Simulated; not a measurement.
**Piezoelectric tensor of Zn₃CdS₄**

These are results of an electronic-structure code, DFT PBE, scalar-relativistic, plane waves, PAW, not measurements. Cutoff 420 eV, 8×8×4 k-points (Γ-centred), fixed occupations. No spin polarisation.

Relaxed structure:
```
CELL_PARAMETERS angstrom
3.91762 0.00000 0.00000
0.00000 3.91762 0.00000
0.00000 0.00000 11.21392
ATOMIC_POSITIONS crystal
Zn 0.50000 0.50000 0.26223
Zn 0.00000 0.00000 0.50000
Zn 0.50000 0.50000 0.73777
Cd 0.00000 0.00000 0.00000
S 0.50000 0.00000 0.38115
S 0.00000 0.50000 0.61885
S 0.50000 0.00000 0.85583
S 0.00000 0.50000 0.14417
```

The cell was found from a structure generator's guess, not taken from experiment.

Task: Give the relaxed-ion proper piezoelectric stress tensor e_iJ (C/m², Voigt columns xx yy zz yz xz xy).

Result:
```
x    0.000  0.000  0.000  0.000 -0.105  0.000
y    0.000  0.000  0.000  0.105  0.000  0.000
z   -0.065  0.065  0.000  0.000  0.000  0.000
```
Signs follow the orientation of the cell as given.

Task: With the elastic constants (GPa, Voigt order)
C11 = 109.3, C12 = 30.2, C13 = 53.7, C22 = 109.3, C23 = 53.7, C33 = 90.4, C44 = 37.8, C55 = 37.8, C66 = 17.0 GPa; the others vanish.
find the strain coefficients d = e·C⁻¹ (pC/N).

Result:
```
x    0.00  0.00  0.00  0.00 -2.78  0.00
y    0.00  0.00  0.00  2.78  0.00  0.00
z   -0.82  0.82  0.00  0.00  0.00  0.00
```

The PBE elastic-constant run behind this (8 atoms in its input) took 13 min on 4 threads of Arm Neoverse V2, with a peak memory of 1.2 GiB. The command was `dft run input.yaml --threads 4 --pin off --max-ram 8192MiB --backend cpu --events-out ev --progress --plain --runs-dir out`. The host was shared with other jobs. The program was a development build.
